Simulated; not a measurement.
Strain and the gap of ZrOTe (Janus 1T monolayer)

ZrOTe (Janus 1T monolayer), relaxed with r2SCAN in a plane-wave code. The sheet's in-plane cell has a = 3.570 Å, b = 3.570 Å (γ = 120.0°), and its outermost atoms lie 2.72 Å apart along the normal. Around Zr lie 3 O at 2.18 Å and 3 Te at 2.88 Å; around O lie 3 Zr at 2.18 Å; around Te lie 3 Zr at 2.88 Å.

The axes x, y and z are those of this cell:
```xyz
3
Lattice="3.5705 0.0000 0.0000 -1.7852 3.0921 0.0000 0.0000 0.0000 30.3206" Properties=species:S:1:pos:R:3 pbc="T T F"
Zr    0.0000    0.0000    9.4327
O     0.0000    2.0614   10.1427
Te    1.7852    1.0307    7.4246
```
Two periodic directions, a and b.

Unstrained: With HSE06 the valence top lies at Γ and the conduction bottom at k = (0.245, 1/4, 0), 0.444 eV higher; the smallest vertical gap, at Γ, is 0.936 eV. Meshes: HSE06 6×6×1. Strains are changes of length per length. After each strain the atoms were relaxed again with r2SCAN within the symmetry that the strain leaves, so tilts or polar shifts that break it weren't tested; points keep the names that they have in the unstrained zone. Values at 0 K without nuclear motion; spin polarisation is off, and the phase may be a hypothetical one.

Changes of the least gap in eV (an overlap counts as a negative gap):

| strain | area change (%) | space group | HSE06 |
| --- | --- | --- | --- |
| in-plane biaxial +1.0 % | +2.0 | – | +0.138 |

In-plane biaxial +1.0 %. HSE06: the gap goes from 0.444 to 0.582 eV (+0.138 eV); the edges go from Γ → (0.245, 1/4, 0) to Γ → Γ–K (0.77).

No spin-orbit coupling is included; it can move band edges with weight on the heavy atoms by tenths of an eV.

Where an edge lies off the special points, it is a point of the mesh or the k point where a search put PBE's edge or least direct gap, reused for the other functionals, whose own edges may lie a little apart.

Coordinates of k points refer to the reciprocal vectors of the primitive cell of the runs.

The meshes of the hybrids are coarse, so their gaps aren't converged to the digits shown.

For some runs the program warns that the potential is rough where the density is thin, which bears on empty states near the vacuum.

Of two timed runs behind this (HSE06 single point; inputs of 3 atoms), the shorter needed 5 min of wall time and the longer 5.4 min, on 4 threads of Intel Xeon at 2.5 GHz (Skylake/Cascade Lake). Launch command: `dft run input.yaml --threads 4 --pin off --max-ram 5529MiB --backend cpu --events-out ev --progress --plain --runs-dir out`. The hosts were shared with other jobs. The program was a development build.
